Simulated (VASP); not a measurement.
# CaO in VASP: notebook, part 2 of 2

VASP 6.6.1. Earlier steps stand in the parts before.

### 3 Work function, PBE

Contents of INCAR:

```
  PREC = Accurate
  ENCUT = 520
  EDIFF = 1E-7
  ISMEAR = 0
  SIGMA = 0.03
  LREAL = F
  LASPH = T
  NELM = 100
  ALGO = Normal
  ISIF = 2
  LWAVE = F
  LCHARG = T
  LDIPOL = T
  IDIPOL = 3
  DIPOL = 0.5 0.5 0.500
  GGA = PE
  LVHAR = T
  LVACPOTAV = T
  KPAR = 8
```

Contents of KPOINTS:

```
regular mesh
0
Gamma
  12 12 1
```

Contents of POSCAR:

```
CaO                                     
1.0
    3.4209260200      0.0000000000      0.0000000000
    0.0000000000      3.4209260200      0.0000000000
    0.0000000000      0.0000000000     26.0948000000
  Ca              O             
     6     6
Direct
     0.0000000000000000    0.0000000000000000    0.2693111108659418
     0.5000000000000000    0.5000000000000000    0.3607038647272950
     0.0000000000000000    0.0000000000000000    0.4535636887979745
     0.5000000000000000    0.5000000000000000    0.5464363112020255
     0.0000000000000000    0.0000000000000000    0.6392961352727052
     0.5000000000000000    0.5000000000000000    0.7306888891340582
     0.5000000000000000    0.5000000000000000    0.2699753150080577
     0.0000000000000000    0.0000000000000000    0.3603212620732784
     0.5000000000000000    0.5000000000000000    0.4537358502071188
     0.0000000000000000    0.0000000000000000    0.5462641497928812
     0.5000000000000000    0.5000000000000000    0.6396787379267218
     0.0000000000000000    0.0000000000000000    0.7300246849919422
```

Potentials or basis: VASP PAW PBE potentials, release 64 (Ca_sv, O).

The run is started by

```bash
> cat potpaw_PBE.64/Ca_sv/POTCAR potpaw_PBE.64/O/POTCAR > POTCAR
> mpirun -np 8 vasp_std > vasp.out
```

OUTCAR:

```text
PREC = Accurate
   ENCUT = 520
   EDIFF = 1E-7
   ISMEAR = 0
   LREAL = F
   LASPH = T
   NELM = 100
   ISIF = 2
   GGA = PE

 ion  position               nearest neighbor table
   1  0.000  0.000  0.269-   8 2.37   7 2.42   7 2.42   7 2.42   7 2.42
   2  0.500  0.500  0.361-   7 2.37   8 2.42   8 2.42   8 2.42   8 2.42   9 2.43
   3  0.000  0.000  0.454-   9 2.42   9 2.42   9 2.42   9 2.42  10 2.42   8 2.43
   4  0.500  0.500  0.546-  10 2.42  10 2.42  10 2.42  10 2.42   9 2.42  11 2.43
   5  0.000  0.000  0.639-  12 2.37  11 2.42  11 2.42  11 2.42  11 2.42  10 2.43
   6  0.500  0.500  0.731-  11 2.37  12 2.42  12 2.42  12 2.42  12 2.42
   7  0.500  0.500  0.270-   2 2.37   1 2.42   1 2.42   1 2.42   1 2.42
   8  0.000  0.000  0.360-   1 2.37   2 2.42   2 2.42   2 2.42   2 2.42   3 2.43
   9  0.500  0.500  0.454-   3 2.42   3 2.42   3 2.42   3 2.42   4 2.42   2 2.43
  10  0.000  0.000  0.546-   4 2.42   4 2.42   4 2.42   4 2.42   3 2.42   5 2.43
  11  0.500  0.500  0.640-   6 2.37   5 2.42   5 2.42   5 2.42   5 2.42   4 2.43
  12  0.000  0.000  0.730-   5 2.37   6 2.42   6 2.42   6 2.42   6 2.42

  LATTYP: Found a simple tetragonal cell.
 ALAT       =     3.4209260200
 C/A-ratio  =     7.6279930777

  Lattice vectors:

 A1 = (   3.4209260200,   0.0000000000,   0.0000000000)
 A2 = (   0.0000000000,   3.4209260200,   0.0000000000)
 A3 = (   0.0000000000,   0.0000000000,  26.0948000000)

Analysis of symmetry for initial positions (statically):
=====================================================================
 Subroutine PRICEL returns:
 Original cell was already a primitive cell.

 Routine SETGRP: Setting up the symmetry group for a
 simple tetragonal supercell.

 Subroutine GETGRP returns: Found 16 space group operations
 (whereof  8 operations were pure point group operations)
 out of a pool of 16 trial point group operations.

The static configuration has the point symmetry C_4v.
 The point group associated with its full space group is D_4h.

Analysis of symmetry for dynamics (positions and initial velocities):
=====================================================================
 Subroutine PRICEL returns:
 Original cell was already a primitive cell.

 Routine SETGRP: Setting up the symmetry group for a
 simple tetragonal supercell.

 Subroutine GETGRP returns: Found 16 space group operations
 (whereof  8 operations were pure point group operations)
 out of a pool of 16 trial point group operations.

The dynamic configuration has the point symmetry C_4v.
 The point group associated with its full space group is D_4h.

 Subroutine INISYM returns: Found 16 space group operations
 (whereof  8 operations are pure point group operations),
 and found     1 'primitive' translations

----------------------------------------------------------------------------------------

                                     Primitive cell

  volume of cell :     305.3805

  direct lattice vectors                    reciprocal lattice vectors
     3.420926020  0.000000000  0.000000000     0.292318511  0.000000000  0.000000000
     0.000000000  3.420926020  0.000000000     0.000000000  0.292318511  0.000000000
     0.000000000  0.000000000 26.094800000     0.000000000  0.000000000  0.038321811

  length of vectors
     3.420926020  3.420926020 26.094800000     0.292318511  0.292318511  0.038321811

  position of ions in fractional coordinates (direct lattice)
     0.000000000  0.000000000  0.269311111
     0.500000000  0.500000000  0.360703865
[... 90 lines left out ...]
   ICHARG =      2    charge: 1-file 2-atom 10-const
   ISPIN  =      1    spin polarized calculation?
   LNONCOLLINEAR =      F non collinear calculations
   LSORBIT =      F    spin-orbit coupling
   LASPH  =      T    aspherical Exc in radial PAW
   ENCUT  =  520.0 eV  38.22 Ry    6.18 a.u.   6.36  6.36 48.52*2*pi/ulx,y,z
   NELM   =    100;   NELMIN=  2; NELMDL= -5     # of ELM steps
   EDIFF  = 0.1E-06   stopping-criterion for ELM
   LREAL  =      F    real-space projection
   EDIFFG = 0.1E-05   stopping-criterion for IOM
   NSW    =      0    number of steps for IOM
   IBRION =     -1    ionic relax: 0-MD 1-quasi-New 2-CG
   NFREE  =      0    steps in history (QN), initial steepest desc. (CG)
   ISIF   =      2    stress and relaxation
   ISYM   =      2    0-nonsym 1-usesym 2-fastsym
   POTIM  = 0.5000    time-step for ionic-motion
   TEBEG  =    0.0;   TEEND  =   0.0 temperature during run
   PSTRESS=    0.0 pullay stress
   NELECT =      96.0000    total number of electrons
   NUPDOWN=      -1.0000    fix difference up-down
   EMIN   =  10.00;   EMAX   =-10.00  energy-range for DOS
   EFERMI =   0.00;   METHOD = LEGACY
   ISMEAR =     0;   SIGMA  =   0.03  broadening in eV -4-tet -1-fermi 0-gaus
   EFERMI_NEDOS =   21; number of points for ismear=-14 and -15
   IALGO  =     38    algorithm
   IMIX   =      4    mixing-type and parameters
     AMIX     =   0.40;   BMIX     =  1.00
     AMIX_MAG =   1.60;   BMIX_MAG =  1.00
  volume/ion in A,a.u.               =      25.45       171.73
  Fermi-wavevector in a.u.,A,eV,Ry     =   1.113144  2.103538 16.858846  1.239090
  Thomas-Fermi vector in A             =   2.249726
   LORBIT       =      0    0 simple, 1 ext, 2 COOP (PROOUT), +10 PAW based schemes
   GGA     = PE    functional components
   LHFCALC =     F    Hartree Fock is set to
   AEXX    =    0.0000 exact exchange contribution
   IVDW    =     0    specifies the selected vdW correction
   LEPSILON=     F    determine dielectric tensor
   LRPA    =     F    only Hartree local field effects (RPA)
 non-spin polarized calculation
 Gauss-broadening in eV      SIGMA  =   0.03
  energy-cutoff  :      520.00
  volume of cell :      305.38
 maximum number of plane-waves:      8263
 NGX is ok and might be reduce to    28
   NGX = 13   NGY = 13   NGZ = 97

 number of electron      95.9999983 magnetization

 dipolmoment           0.000000      0.000000     -0.000000 electrons x Angstroem

 Free energy of the ion-electron system (eV)
  ---------------------------------------------------
  ext. energy  EPLUGINS =         0.00000000
  ---------------------------------------------------
  free energy    TOTEN  =       -75.90130809 eV

  energy without entropy =      -75.90130809  energy(sigma->0) =      -75.90130809

 E-fermi :  -0.2735     XC(G=0):  -6.3046

 val. band max:       -0.4873121302   @ k =   0.0000   0.0000   0.0000
 cond. band min:       2.4495210284   @ k =   0.0000   0.0000   0.0000
 fundamental gap:      2.9368331586
 Fermi energy:        -0.2735186889

 k-point     1 :       0.0000    0.0000    0.0000
  band No.  band energies     occupation
      1     -38.6498      2.00000
      2     -38.6498      2.00000
      3     -38.3443      2.00000
      4     -38.2865      2.00000
      5     -38.1668      2.00000
      6     -38.1642      2.00000
[... 1429 lines left out ...]
     56       5.8961      0.00000
     57       6.0225      0.00000

 [... further k-points ...]

------------------------ aborting loop because EDIFF is reached ----------------------------------------

  FORCE on cell =-STRESS in cart. coord.  units (eV):
  Direction    XX          YY          ZZ          XY          YZ          ZX
  --------------------------------------------------------------------------------------
  -------------------------------------------------------------------------------------
  Total       -2.7844252     -2.7844252     -0.2019358      0.0000000      0.0000000      0.0000000
  in kB      -14.6084725    -14.6084725     -1.0594550      0.0000000      0.0000000      0.0000000
  external PRESSURE =     -10.0921333 kB  Pullay stress =       0.0000000 kB

 VOLUME and BASIS-vectors are now :
 -----------------------------------------------------------------------------
  energy-cutoff  :      520.00
  volume of cell :      305.38
      direct lattice vectors                 reciprocal lattice vectors
     3.420926020  0.000000000  0.000000000     0.292318511  0.000000000  0.000000000
     0.000000000  3.420926020  0.000000000     0.000000000  0.292318511  0.000000000
     0.000000000  0.000000000 26.094800000     0.000000000  0.000000000  0.038321811

 POSITION                                       TOTAL-FORCE (eV/Angst)
 -----------------------------------------------------------------------------------
      0.00000      0.00000      7.02762         0.000000      0.000000      0.002279
      1.71046      1.71046      9.41250        -0.000000     -0.000000     -0.008926
      0.00000      0.00000     11.83565         0.000000     -0.000000      0.004494
      1.71046      1.71046     14.25915         0.000000      0.000000     -0.004494
      0.00000      0.00000     16.68230         0.000000      0.000000      0.008926
      1.71046      1.71046     19.06718        -0.000000     -0.000000     -0.002279
      1.71046      1.71046      7.04495        -0.000000     -0.000000      0.000983
      0.00000      0.00000      9.40251        -0.000000     -0.000000      0.004668
      1.71046      1.71046     11.84015         0.000000     -0.000000      0.000657
      0.00000      0.00000     14.25465         0.000000     -0.000000     -0.000657
      1.71046      1.71046     16.69229         0.000000     -0.000000     -0.004668
      0.00000      0.00000     19.04985         0.000000      0.000000     -0.000983
 -----------------------------------------------------------------------------------
    total drift:                                0.000000      0.000000      0.000000

  FREE ENERGIE OF THE ION-ELECTRON SYSTEM (eV)
  ---------------------------------------------------
  free  energy   TOTEN  =       -75.9013080920 eV

  energy  without entropy=      -75.9013080920  energy(sigma->0) =      -75.90130809

 vacuum level on the upper side and lower side of the slab         3.572         3.572
```

Wall time 2.3 min (8 MPI ranks of Intel Xeon 6975P-C (Granite Rapids), shared host); peak memory 0.63 GiB.

Results:

* Free energy: -75.9013 eV
* Largest force: 0.009 eV/Å
* Band gap on the k mesh: 2.94 eV, direct
* Ionisation potential of the upper face: 4.06 eV

Forces on the atoms (eV/Å):
```
Ca   0.000  0.000  0.002
Ca   0.000  0.000 -0.009
Ca   0.000  0.000  0.004
Ca   0.000  0.000 -0.004
Ca   0.000  0.000  0.009
Ca   0.000  0.000 -0.002
O    0.000  0.000  0.001
O    0.000  0.000  0.005
O    0.000  0.000  0.001
O    0.000  0.000 -0.001
O    0.000  0.000 -0.005
O    0.000  0.000 -0.001
```

### 4 Work function, PBE

INCAR: that of step 3 with these lines changed.

```diff
@@ -18,2 +18,2 @@
   LVACPOTAV = T
-  KPAR = 8
+  KPAR = 2
```

Contents of KPOINTS:

```
regular mesh
0
Gamma
  3 3 1
```

POSCAR is that of step 3.

Potentials or basis: VASP PAW PBE potentials, release 64 (Ca_sv, O).

The run is started by

```bash
> cat potpaw_PBE.64/Ca_sv/POTCAR potpaw_PBE.64/O/POTCAR > POTCAR
> mpirun -np 8 vasp_std > vasp.out
```

OUTCAR:

```text
PREC = Accurate
   ENCUT = 520
   EDIFF = 1E-7
   ISMEAR = 0
   LREAL = F
   LASPH = T
   NELM = 100
   ISIF = 2
   GGA = PE

 ion  position               nearest neighbor table
   1  0.000  0.000  0.269-   8 2.37   7 2.42   7 2.42   7 2.42   7 2.42
   2  0.500  0.500  0.361-   7 2.37   8 2.42   8 2.42   8 2.42   8 2.42   9 2.43
   3  0.000  0.000  0.454-   9 2.42   9 2.42   9 2.42   9 2.42  10 2.42   8 2.43
   4  0.500  0.500  0.546-  10 2.42  10 2.42  10 2.42  10 2.42   9 2.42  11 2.43
   5  0.000  0.000  0.639-  12 2.37  11 2.42  11 2.42  11 2.42  11 2.42  10 2.43
   6  0.500  0.500  0.731-  11 2.37  12 2.42  12 2.42  12 2.42  12 2.42
   7  0.500  0.500  0.270-   2 2.37   1 2.42   1 2.42   1 2.42   1 2.42
   8  0.000  0.000  0.360-   1 2.37   2 2.42   2 2.42   2 2.42   2 2.42   3 2.43
[... 404 lines left out ...]
     3.420926020  0.000000000  0.000000000     0.292318511  0.000000000  0.000000000
     0.000000000  3.420926020  0.000000000     0.000000000  0.292318511  0.000000000
     0.000000000  0.000000000 26.094800000     0.000000000  0.000000000  0.038321811

 POSITION                                       TOTAL-FORCE (eV/Angst)
 -----------------------------------------------------------------------------------
      0.00000      0.00000      7.02762         0.000000     -0.000000     -0.002900
      1.71046      1.71046      9.41250         0.000000      0.000000     -0.011788
      0.00000      0.00000     11.83565         0.000000     -0.000000      0.003947
      1.71046      1.71046     14.25915        -0.000000      0.000000     -0.003947
      0.00000      0.00000     16.68230         0.000000     -0.000000      0.011788
      1.71046      1.71046     19.06718         0.000000      0.000000      0.002900
      1.71046      1.71046      7.04495         0.000000     -0.000000      0.011620
      0.00000      0.00000      9.40251        -0.000000     -0.000000      0.005242
      1.71046      1.71046     11.84015        -0.000000      0.000000      0.001569
      0.00000      0.00000     14.25465         0.000000      0.000000     -0.001569
      1.71046      1.71046     16.69229         0.000000      0.000000     -0.005242
      0.00000      0.00000     19.04985         0.000000      0.000000     -0.011620
 -----------------------------------------------------------------------------------
    total drift:                                0.000000      0.000000     -0.000000

  FREE ENERGIE OF THE ION-ELECTRON SYSTEM (eV)
  ---------------------------------------------------
  free  energy   TOTEN  =       -75.8308217910 eV

  energy  without entropy=      -75.8308217910  energy(sigma->0) =      -75.83082179

 vacuum level on the upper side and lower side of the slab         3.574         3.574
```

OSZICAR:

```text
N       E                     dE             d eps       ncg     rms          rms(c)
DAV:   1     0.112484421097E+04    0.11248E+04   -0.49396E+04   376   0.152E+03
DAV:   2     0.238439714114E+02   -0.11010E+04   -0.10710E+04   436   0.461E+02
DAV:   3    -0.807522762822E+02   -0.10460E+03   -0.10384E+03   488   0.129E+02
[... 17 lines left out ...]
DAV:  21    -0.758308014921E+02   -0.78328E-04   -0.11360E-05   388   0.702E-03    0.153E-03
DAV:  22    -0.758308183273E+02   -0.16835E-04   -0.23261E-06   336   0.380E-03    0.133E-03
DAV:  23    -0.758308205861E+02   -0.22588E-05   -0.26510E-07   336   0.174E-03    0.565E-04
DAV:  24    -0.758308217484E+02   -0.11623E-05   -0.93036E-08   288   0.111E-03    0.163E-04
DAV:  25    -0.758308217910E+02   -0.42626E-07   -0.14778E-08   280   0.546E-04
   1 F= -.75830822E+02 E0= -.75830822E+02  d E =-.480311E-31
```

Wall time 28 s (8 MPI ranks of Intel Xeon 6975P-C (Granite Rapids), shared host); peak memory 0.23 GiB.

What came out:

- Free energy: -75.8308 eV
- Largest force: 0.012 eV/Å
- Band gap on the k mesh: 2.92 eV, direct
- Ionisation potential of the upper face: 4.05 eV

Forces on the atoms (eV/Å):
```
Ca   0.000  0.000 -0.003
Ca   0.000  0.000 -0.012
Ca   0.000  0.000  0.004
Ca   0.000  0.000 -0.004
Ca   0.000  0.000  0.012
Ca   0.000  0.000  0.003
O    0.000  0.000  0.012
O    0.000  0.000  0.005
O    0.000  0.000  0.002
O    0.000  0.000 -0.002
O    0.000  0.000 -0.005
O    0.000  0.000 -0.012
```

Caveat: the k mesh is coarse (spacing up to 0.61 Å⁻¹), so the values aren't converged.

### 5 The runs side by side

| k mesh | mesh quality | gap on the mesh (eV) | largest force (eV/Å) |
| --- | --- | --- | --- |
| 8 × 8 × 1 | not flagged | 2.94 | 0.01 |
| 12 × 12 × 1 | not flagged | 2.94 | 0.01 |
| 3 × 3 × 1 | coarse | 2.92 | 0.01 |

Alike in all rows: task work function; level PBE; potentials or basis VASP PAW PBE potentials, release 64 (Ca_sv, O); no spin polarisation; cell as given; cutoff (eV) 520; smearing gaussian 0.03 eV.

Caveats: some runs use coarse meshes.

Total energies depend on the potentials used, so only differences within one code and one set of settings carry meaning.
